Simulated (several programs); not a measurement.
**What each method gives for ZnSnP2 (ordering on zincblende)**

An ordered 4-atom cell of ZnSnP2 on the zincblende lattice (P-4m2), relaxed with r2SCAN in the unnamed code, was computed with several methods. It is tetragonal, P-4m2 (No. 115); conventional cell a = 4.005 Å, c = 5.630 Å, 22.58 Å³ an atom. Zn is surrounded by 4 P at 2.38 Å; P is surrounded by 2 Zn at 2.38 Å and 2 Sn at 2.52 Å; Sn is surrounded by 4 P at 2.52 Å. (Calculated; spin-unpolarised; the phase may be known or hypothetical.)

```
Zn P Sn
1.0
     4.00522    0.00000    0.00000
     0.00000    4.00522    0.00000
     0.00000    0.00000    5.62997
Zn P Sn
1 2 1
Direct
  0.00000 0.00000 0.00000
  0.00000 0.50000 0.22692
  0.50000 0.00000 0.77308
  0.50000 0.50000 0.50000
```

Gaps and times are for a single point on this cell; volume and bulk modulus come from each method's own relaxation or energy curve at fixed shape, which is too stiff where a cell has free coordinates or axes. Times are rough, from shared hosts (Arm Neoverse N1; Arm Neoverse V2; Intel Xeon Platinum 8375C CPU @ 2.90GHz), and each method has its own mesh and cell size. A dagger marks a closed or tiny gap in a crystal that DFT finds insulating: a failure of the method or a wrong SCF state. A double dagger marks a value from a curve with shape and coordinates held. PM6 (MOPAC), PM7 (MOPAC), GFN1-xTB (tblite), GFN2-xTB (tblite) treat a cluster of cells at its zone centre, which samples few k points: where these miss a band edge, the gap comes out too large for that reason alone. Gaps from k meshes are read at a limited set of points (mesh, symmetry points, PBE's band edges), so each method's own least gap may be somewhat smaller. xTB and the PM methods were fitted mostly to molecules, and can miss a solid's gap by electronvolts. Minimal bases can be far off for gaps. Times of the plane-wave ladder aren't listed, since it ran on unlike processors and cards. GLLB-SC's gap includes the derivative discontinuity. G0W0 is at finite bands, cutoff and mesh. d marks a direct gap, i an indirect one (no mark: not told apart), a dash a value that wasn't computed or didn't pass its checks.

| method | kind | gap (eV) | own volume (Å³/atom) | bulk modulus (GPa) | atoms computed | processor time |
| --- | --- | --- | --- | --- | --- | --- |
| PBEsol | semilocal | – | 22.26 | – | 4 | – |
| light PBE (260 eV and a coarse mesh) | light plane-wave | 0.52 i | – | – | 4 | 1.1 s |
| GFN1-xTB (tblite) | tight binding | 0.08† | – | – | cluster | – |
| PM7 (MOPAC) | semi-empirical | 5.63 | – | – | cluster | – |
| PM6 (MOPAC) | semi-empirical | 5.19 | – | – | cluster | – |
| PBE/SZV (CP2K) | small basis | 0.89 d | 24.50‡ | 65‡ | 4 | – |
| PBE | semilocal | 0.56 i | 23.21 | 67‡ | 4 | – |
| GFN2-xTB (tblite) | tight binding | 0.05† | – | – | cluster | – |
| PBE/single zeta (GPAW) | small basis | 0.47 d | – | – | 4 | – |
| LDA | semilocal | 0.39 d | 21.69 | – | 4 | – |
| r2SCAN | semilocal | 0.86 i | 22.58 | 76‡ | 4 | – |
| PBE/DZVP (CP2K) | small basis | 0.57 i | 23.49‡ | 65‡ | 4 | – |
| GLLB-SC (GPAW) | model potential | 1.24 | – | – | 4 | – |
| G0W0@r2SCAN (180 eV screening cutoff) | many-body | 1.28 | – | – | 4 | – |
| PBE+SOC | semilocal | 0.54 i | – | – | 4 | – |
| G0W0@PBE (260 eV screening cutoff) | many-body | 1.07 | – | – | 4 | – |
| G0W0@PBE0 (180 eV screening cutoff) | many-body | 1.64 | – | – | 4 | – |
| G0W0@HSE06 (180 eV screening cutoff) | many-body | 1.47 | – | – | 4 | – |
| G0W0@LDA (140 eV screening cutoff) | many-body | 0.96 | – | – | 4 | – |
| PBE0 | hybrid | 1.97 i | – | – | 4 | – |
| HSE06 | hybrid | 1.31 i | – | – | 4 | – |

Against HSE06 (1.31 eV) and with closed or daggered gaps left aside, the nearest gap at the points sampled is that of G0W0@r2SCAN (180 eV screening cutoff) (-0.03 eV) and the farthest that of PM7 (MOPAC) (+4.32 eV). HSE06 is only a yardstick of convenience, and nearness to it can be luck.

Volumes against r2SCAN's: PBEsol -1.4 %, PBE +2.8 %, LDA -3.9 %.

Only the rows marked +SOC include spin-orbit coupling.
